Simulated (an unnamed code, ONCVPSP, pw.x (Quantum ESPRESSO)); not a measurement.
From atom to crystal: ONCV potential for carbon (C)

* Element: carbon (C)
* Generator: ONCVPSP 4.0.1.1 (patched build)
* Type: optimised norm-conserving Vanderbilt (ONCV)
* Functional: PBE
* Relativity: scalar-relativistic
* Frozen core: [He]
* Valence charge: 4
* Reference configuration: 2s2 2p1 (charge +1)
* Partial waves: 2s: rc 1.10 bohr, ncon 4, nbas 8, qcut 7 1/bohr, 1 projector; 2p: rc 3.00 bohr, ncon 5, nbas 9, qcut 5.3 1/bohr, 2 projectors, debl 2.8 Ha; d scattering state at 0.05 Ha: rc 2.60 bohr, ncon 4, nbas 7, qcut 3.1 1/bohr, 1 projector
* Local potential: polynomial inside 1.10 bohr (lpopt 5, dvloc0 0 Ha)
* Core correction: none

Atomic tests: cutoffs needed: 20 Ha and 32 Ha (the cutoffs (Ha) at which the residual kinetic energy of the hardest occupied pseudo-wave falls to 1 and 0.1 mHa per electron); ghost test: no bound ghost flagged; GHOST(+) flagged for d at 43.8 eV; largest excitation error: +996 meV (all-electron minus pseudo) for 2s1 2p0, out of 4 test configurations.

Crystal test: bcc C in pw.x 7.5, no spin, 18³ k-points, Fermi–Dirac smearing 0.01 Ry, cutoffs 75/300 Ry. The reference is all-electron LAPW (unnamed code) with the same functional, mesh and smearing; V0 and B0 come from Birch–Murnaghan fits to the pressures at five volumes. Errors are pseudo minus all-electron; Δ is the rms difference of the E(V) curves that follow from these fits, minima aligned, over ±6 % about the mean V0. Mesh and smearing are coarse, so the numbers serve the comparison and aren't converged zero-temperature values; the lattice is a test structure that the element need not adopt.

All-electron: a0 = 2.375 Å (V0 = 6.70 Å³/atom), B0 = 182.8 GPa.

Task: How far does the potential miss the all-electron equation of state?

Result: mean pressure error (GPa): -13.53. The pressure does not cross zero within the volumes sampled, so no fit is given. The largest radius (3.00 bohr) exceeds half the bond length (1.93 bohr), so the spheres overlap, which is one possible source of error among others. This is a poor potential for the solid. The generator flags a localised state at positive energy (d at 44 eV).

```json
{"V (Å³/atom)": "6.226", "P all-electron (GPa)": "15.56", "P pseudo (GPa)": "-2.21"}
{"V (Å³/atom)": "6.390", "P all-electron (GPa)": "9.46", "P pseudo (GPa)": "-5.80"}
{"V (Å³/atom)": "6.554", "P all-electron (GPa)": "4.10", "P pseudo (GPa)": "-9.08"}
{"V (Å³/atom)": "6.718", "P all-electron (GPa)": "-0.60", "P pseudo (GPa)": "-12.04"}
{"V (Å³/atom)": "6.882", "P all-electron (GPa)": "-4.71", "P pseudo (GPa)": "-14.68"}
```

Task: At the middle volume, how do free energy and pressure move when the wave cutoff is lowered (ecutrho kept at four times it)?

Result:

| cutoff (Ry) | shift of F (meV/atom) | shift of P (GPa) |
| --- | --- | --- |
| 34 | +125.6 | -12.32 |
| 45 | +14.4 | -2.35 |
| 60 | +0.7 | +0.11 |

The run at the middle volume (195 k-points, 6 iterations) took about 7.8 s on one core of a shared host (Neoverse-V2, 192 threads, 1485 GiB, load 28).
